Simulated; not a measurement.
Two states of VClO

```
V Cl O
1.0
     3.77188   -0.05552    0.01185
    -0.04847    3.30094   -0.02381
     0.02479   -0.05708    8.01228
V Cl O
2 2 2
Direct
  0.02610 0.47945 0.12637
  0.48729 0.98029 0.89436
  0.98030 0.04729 0.32737
  0.47197 0.51105 0.68861
  0.98910 0.00811 0.93709
  0.52616 0.47525 0.05537
```

Single point with PBE, with U_eff = 2.81 eV on V d (all-electron-ortho-atomic projectors). Cutoff 420 eV, PAW datasets, 5×6×3 (shifted by 0.5, 0, 0 steps) k mesh, fermi-dirac filling (width 0.1 eV).

State A: V1 up, V2 up (collinear spin). State B: V1 up, V2 down (collinear spin).

Compare the two self-consistent states.

State A is lower by 1.3 meV an atom at zero smearing.

```csv
state,free energy (meV/atom),largest moment in a small sphere (μB),net moment (μB/cell),gap on mesh (eV),pressure (GPa),largest force (eV/Å)
A,0.0,1.55,4.00,0.47,6.7,2.52
B,1.3,1.51,0.02,0.54,6.6,2.56
```

Origin: a strained cell with displaced atoms, so it need not be a known compound. Caveats: an odd or shifted mesh can miss the band edges, so this level's true gap may be smaller; atoms or cell far from equilibrium.

Cost: of two timed runs behind this (inputs of 6 atoms), the shorter took 66 s of wall time and the longer 82 s, on one thread (processor not recorded). The program was a development build.
